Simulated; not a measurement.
All numbers below come from an electronic-structure code, DFT PBE, scalar-relativistic, plane waves, PAW. All cells share a 420 eV cutoff and Γ-centred k meshes spaced at most about 0.3 Å⁻¹ (about 0.25 or finer for metals, 2π included). No spin polarisation.

All energies are static (0 K, no zero-point motion).

Two forms of SnGe2N2 were relaxed alike.

A.

```
CELL_PARAMETERS angstrom
2.73697 -1.52829 0.00000
2.73697 1.52829 0.00000
-0.10959 0.00000 9.00664
ATOMIC_POSITIONS crystal
Sn 0.00000 0.00000 0.50000
Ge 0.20228 0.20228 0.13168
Ge 0.79772 0.79772 0.86832
N 0.46863 0.46863 0.77532
N 0.53137 0.53137 0.22468
```

B.

```
CELL_PARAMETERS angstrom
3.09542 0.00000 0.00000
-1.54771 2.68071 0.00000
0.00000 0.00000 13.03658
ATOMIC_POSITIONS crystal
Sn 0.00000 0.00000 0.00000
Ge 0.33333 0.66667 0.59825
Ge 0.33333 0.66667 0.40175
N 0.66667 0.33333 0.64793
N 0.66667 0.33333 0.35207
```

Question: Which would you expect to be lower, and how large is the difference?

Answer: B is lower, by 59 meV/atom. A has space group C2/m (No. 12), 15.1 Å³/atom and no gap on its mesh; B has space group P-6m2 (No. 187), 21.6 Å³/atom and no gap. Counting N atoms around Ge and Sn (those within 1.25 times the shortest such distance or 1.15 times the sum of covalent radii, 1.27 where that leaves under three; a plus sign parts nearer from farther groups; the shortest distance is added where it exceeds 1.18 times the sum of covalent radii), A has Sn 4+2 from 2.9 Å, Ge 3 and B has Sn 6+6 from 4.9 Å, Ge 3. B holds Ge–Ge pairs (shortest 2.56 Å); in A the shortest Ge–Ge distance is 2.88 Å, near bonding range too. Even the lower one lies +0.25 eV/atom against the reference forms of the elements (uncorrected), so neither is stable at this level. In A, Sn is surrounded by 4 N at 2.92 Å and 6 Sn at 3.06–3.13 Å; Ge has 3 N at 1.98 Å; N is surrounded by 3 Ge at 1.98 Å and 2 Sn at 2.92 Å. In B, around Sn lie 6 Sn at 3.10 Å; Ge is surrounded by 3 N at 1.90 Å and 1 Ge at 2.56 Å; around N lie 3 Ge at 1.90 Å. Both come from invented guesses.

No dispersion correction is applied, so the spacing and binding between layers, chains or molecules are poorly described (P-6m2), and this can change margins and order among such cells. The zero gap of C2/m may come from the functional, which often closes small gaps. Cells relaxed within their symmetry can be saddle points.
